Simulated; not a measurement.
**ThAs (rocksalt): zero-pressure volume and bulk modulus with BLYP**

One table from this session's results is given with a row withheld; the runs are named, their logs left out.

Program: an electronic-structure code. Level of theory: DFT BLYP, scalar-relativistic, plane waves, PAW. These are calculated values, not measurements.

## The structure to begin with

The structure is cubic, space group Fm-3m (No. 225). Conventional cell: a = 5.972 Å, b = 5.972 Å, c = 5.972 Å, α = 90.00°, β = 90.00°, γ = 90.00°. Around Th (site symmetry m-3m) lie 6 As at 2.99 Å. As (site symmetry m-3m) is surrounded by 6 Th at 2.99 Å.

Structure file:

```
Th As
1.0
     0.00000    2.98600    2.98600
     2.98600    0.00000    2.98600
     2.98600    2.98600    0.00000
Th As
1 1
Direct
  0.50000 0.50000 0.50000
  0.00000 0.00000 0.00000
```

An earlier run on this cell at PBE gave 2.05 GPa at 26.624 Å³/atom (8×8×8 mesh), no gap.

Set-up of the first run:

File input.yaml:

```yaml
crystal:
  lattice:
    - [0.0, 2.9860014484, 2.9860014484]
    - [2.9860014484, 0.0, 2.9860014484]
    - [2.9860014484, 2.9860014484, 0.0]
  atoms:
    - { symbol: Th, position: [0.5, 0.5, 0.5] }
    - { symbol: As, position: [0.0, 0.0, 0.0] }
basis:
  ecutwfc: 420
  ecutrho_ratio: 4
kpoints:
  mp_grid: { grid: [8, 8, 8] }
hamiltonian:
  xc: blyp
scf:
  occupations: { method: gaussian, width: 0.05 }
output:
  forces: true
  stress: true
  eigenvalues: true
```

Command:

```bash
$ dft run input.yaml --threads 4 --pin off --max-ram 6144MiB --backend cpu --events-out ev --progress --plain --runs-dir out
```

Among the steps run: At the given cell; Stepping to 27.885 Å³/atom; Stepping to 28.532 Å³/atom; Volume × 0.98 of the new zero; Volume × 1.02 of the new zero; Volume × 0.96 of the new zero; Volume × 1.04 of the new zero.

One table of the session follows, with a row left open; its other results are not shown here.

It belongs to the step «Energy and pressure against volume». 

| volume (Å³/atom) | energy (meV/atom) | pressure (GPa) |
| --- | --- | --- |
| 27.391 | 13.41 | 3.93 |
| 27.962 | ? | ? |
| 28.532 | 0.00 | -0.01 |
| 29.103 | 3.09 | -1.68 |
| 29.674 | 11.81 | -3.18 |

**Question.** Estimate the row for volume (Å³/atom) = 27.962.

Worked estimate for «energy (meV/atom)». A straight line through the neighbours (27.391, 13.41) and (28.532, 0.00) gives 13.41 + (0.00 − 13.41) × (27.962 − 27.391) / (28.532 − 27.391) = 6.70; a parabola fitted to 3 rows on both sides gives 3.44.

As computed: energy (meV/atom): 3.19; pressure (GPa): 1.85. In «energy (meV/atom)» the line misses by +3.51 and the parabola by +0.25.

Wall-clock times with 2 atoms in the input, where recorded: BLYP single point (7 runs), 0.58 to 0.6 s each; PBE single point, 0.96 s. They ran on 4 threads of Arm Neoverse V2. This isn't a like-for-like benchmark. The hosts were shared, so the times are rough. The program was a development build.
